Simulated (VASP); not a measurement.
# Cr (P6_3/mmc) in VASP: notebook, part 2 of 2

VASP 6.6.1.

## 3. Relaxation of cell and atoms, PBEsol

INCAR

```
PREC = Accurate
ENCUT = 600
EDIFF = 1E-6
ISMEAR = 0
SIGMA = 0.1
LREAL = False
LASPH = True
NELM = 100
ALGO = Fast
ISIF = 3
LWAVE = False
LCHARG = False
GGA = PS
IBRION = 2
NSW = 100
EDIFFG = -0.005
```

KPOINTS

```
regular mesh
0
Gamma
  21 21 10
```

POSCAR

```
Cr
1.0
    2.4580497752     -0.0000002762      0.0000000000
   -1.2290246484      2.1287336872      0.0000000000
    0.0000000000      0.0000000000      4.3814330768
Cr
2
Direct
    0.0000000000      0.0000000000      0.0000000000
    0.3333333333      0.6666666667      0.5000000000
```

Potentials or basis: VASP PAW PBE potentials, release 64 (Cr_pv).

Command:

```bash
$ cat potpaw_PBE.64/Cr_pv/POTCAR > POTCAR
$ mpirun -np 1 vasp_std > vasp.out
```

Run time: 5.1 min. Hardware: 1 thread of AMD EPYC 9R45 (Zen 5), shared host; peak memory 0.2 GiB.

Results (log left out):

```yaml
Free_energy: -19.6552 eV
Relaxed_volume: 11.46 Å³/atom
Relaxed_cell: a = 2.455 Å, b = 2.455 Å, c = 4.393 Å, α = 90.00°, β = 90.00°, γ = 120.00°
Space_group_after_relaxing_to_0.05_Å: P6_3/mmc (No. 194)
Energy_gained_by_relaxing: 0.1 meV/atom
Ionic_steps: 11
Pressure_after_relaxing: 0.0 GPa
Band_gap_on_the_k_mesh: none (metal or under the smearing width)
```

Step by step:
| step | energy change (eV) | largest force (eV/Å) | pressure (GPa) | volume (Å³) |
| --- | --- | --- | --- | --- |
| 1 | 0.0000 | 0.0000 | 0.28 | 22.93 |
| 2 | -0.0001 | 0.0000 | -0.84 | 22.99 |
| 3 | -0.0001 | 0.0000 | -0.49 | 22.96 |
| 4 | -0.0002 | 0.0000 | -0.04 | 22.92 |
| 5 | -0.0002 | 0.0000 | -0.14 | 22.93 |
| 6 | -0.0002 | 0.0000 | -0.18 | 22.93 |
| 7 | -0.0002 | 0.0000 | -0.31 | 22.95 |
| 8 | -0.0002 | 0.0000 | -0.18 | 22.94 |
| 9 | -0.0002 | 0.0000 | -0.16 | 22.94 |
| 10 | -0.0003 | 0.0000 | 0.01 | 22.92 |
| 11 | -0.0003 | 0.0000 | -0.01 | 22.92 |

Final structure:
```yaml
crystal:
  lattice:
    - [2.45465, 0.00000, 0.00000]
    - [-1.22733, 2.12579, 0.00000]
    - [0.00000, 0.00000, 4.39298]
  atoms:
    - { symbol: Cr, position: [0.00000, 0.00000, 0.00000] }
    - { symbol: Cr, position: [0.33333, 0.66667, 0.50000] }
```

Levels at points of the mesh, in eV from the Fermi level:
```csv
k point,band 10,band 11,band 12,band 13,band 14,band 15
"(0.00, 0.00, 0.00)",-0.38,-0.38,-0.21,-0.03,-0.03,1.11
"(0.00, 0.00, 0.50)",-1.68,-0.36,-0.36,-0.36,-0.36,1.88
```

Caveat: the PAW data sets were made with another functional, which shifts forces and pressure a little; the run has no spin polarisation.

## 4. Single point, PBEsol

This run uses another cell than the first one: it holds 4 atoms, not 2.

INCAR

```
ALGO = Fast
EDIFF = 1E-6
ENCUT = 520
GGA = PS
ISIF = 2
ISMEAR = 0
LASPH = T
LCHARG = F
LREAL = F
LWAVE = F
NBANDS = 32
NELM = 100
PREC = Accurate
SIGMA = 0.1
```

KPOINTS

```
k-points
0
Gamma
  21 21 5
```

POSCAR

```
Cr
1.0
    2.4682702589      0.0000000000      0.0000000000
   -1.2341351295      2.1375847476      0.0000000000
    0.0000000000      0.0000000000      8.6959820019
Cr
4
Direct
    0.0000000000      0.0000000000      0.0000000000
    0.3333333333      0.6666666667      0.2500000000
    0.0000000000      0.0000000000      0.5000000000
    0.6666666667      0.3333333333      0.7500000000
```

Potentials or basis: VASP PAW PBE potentials, release 64 (Cr_pv).

Command:

```bash
$ cat potpaw_PBE.64/Cr_pv/POTCAR > POTCAR
$ mpirun -np 1 vasp_std > vasp.out
```

OUTCAR:

```text
EDIFF = 1E-6
   ENCUT = 520
   GGA = PS
   ISIF = 2
   ISMEAR = 0
   LASPH = T
   LREAL = F
   NELM = 100
   PREC = Accurate

 ion  position               nearest neighbor table
   1  0.000  0.000  0.000-   2 2.60   4 2.60   4 2.60   2 2.60   4 2.60   2 2.60
   2  0.333  0.667  0.250-   1 2.60   3 2.60   1 2.60   3 2.60   1 2.60   3 2.60
   3  0.000  0.000  0.500-   2 2.60   4 2.60   4 2.60   2 2.60   4 2.60   2 2.60
[... 1046 lines left out ...]
  Direction    XX          YY          ZZ          XY          YZ          ZX
  --------------------------------------------------------------------------------------
  -------------------------------------------------------------------------------------
  Total       -0.1268121     -0.1268121     -0.1131260      0.0000000     -0.0000000      0.0000000
  in kB       -4.4282945     -4.4282945     -3.9503766      0.0000000     -0.0000000      0.0000000
  external PRESSURE =      -4.2689886 kB  Pullay stress =       0.0000000 kB

 VOLUME and BASIS-vectors are now :
 -----------------------------------------------------------------------------
  energy-cutoff  :      520.00
  volume of cell :       45.88
      direct lattice vectors                 reciprocal lattice vectors
     2.468270259  0.000000000  0.000000000     0.405142021  0.233908855  0.000000000
    -1.234135130  2.137584748  0.000000000     0.000000000  0.467817709  0.000000000
     0.000000000  0.000000000  8.695982002     0.000000000  0.000000000  0.114995638

 POSITION                                       TOTAL-FORCE (eV/Angst)
 -----------------------------------------------------------------------------------
      0.00000      0.00000      0.00000         0.000000      0.000000      0.000000
     -0.00000      1.42506      2.17400         0.000000      0.000000      0.000000
      0.00000      0.00000      4.34799        -0.000000      0.000000      0.000000
      1.23414      0.71253      6.52199        -0.000000      0.000000     -0.000000
 -----------------------------------------------------------------------------------
    total drift:                                0.000000     -0.000000      0.000000

  FREE ENERGIE OF THE ION-ELECTRON SYSTEM (eV)
  ---------------------------------------------------
  free  energy   TOTEN  =       -39.3535094635 eV

  energy  without entropy=      -39.3217529212  energy(sigma->0) =      -39.33763119
```

stdout:

```text
POSCAR found type information on POSCAR Cr
 POSCAR found :  1 types and       4 ions
 scaLAPACK will be used
 -----------------------------------------------------------------------------
|                                                                             |
|                                                                             |
|     You enforced a specific xc type in the INCAR file but a different       |
|     I HOPE YOU KNOW WHAT YOU ARE DOING!                                     |
|                                                                             |
 -----------------------------------------------------------------------------

 LDA part: xc-table for (Slater+PW92), standard interpolation
 POSCAR, INCAR and KPOINTS ok, starting setup
 FFT: planning ... GRIDC
 FFT: planning ... GRID_SOFT
 FFT: planning ... GRID
 WAVECAR not read
 entering main loop
```

Wall time 2.6 min (1 thread of AMD EPYC 9R45 (Zen 5), shared host); peak memory 0.23 GiB.

Results:

| Property | Result |
| --- | --- |
| Free energy | -39.3535 eV |
| Pressure | -0.4 GPa |
| Band gap on the k mesh | none (metal or under the smearing width) |

Levels at points of the mesh, in eV from the Fermi level:
```csv
k point,band 22,band 23,band 24,band 25,band 26,band 27
"(0.00, 0.00, 0.00)",-0.38,-0.38,-0.21,-0.21,-0.09,-0.09
```

Caveat: the PAW data sets were made with another functional, which shifts forces and pressure a little; the run has no spin polarisation. Spin polarisation is off, so any magnetic state and its effect on volume and gap are missing.

## 5. Summary

| task | cell | k mesh | cutoff (eV) | gap on the mesh (eV) | pressure (GPa) |
| --- | --- | --- | --- | --- | --- |
| single point | P6_3/mmc, 11.49 Å³/atom | 21 × 21 × 10 | 520 | none | -0.4 |
| relaxation of cell and atoms | relaxed | 21 × 21 × 10 | 600 | none | 0.0 |
| single point | P6_3/mmc, 11.47 Å³/atom | 21 × 21 × 5 | 520 | none | -0.4 |

Alike in all rows: level PBEsol; potentials or basis VASP PAW PBE potentials, release 64 (Cr_pv); no spin polarisation; smearing gaussian 0.1 eV.

Caveats: the PAW data sets were made with another functional, which shifts forces and pressure a little; the run has no spin polarisation.

Total energies depend on the potentials used, so only differences within one code and one set of settings carry meaning.
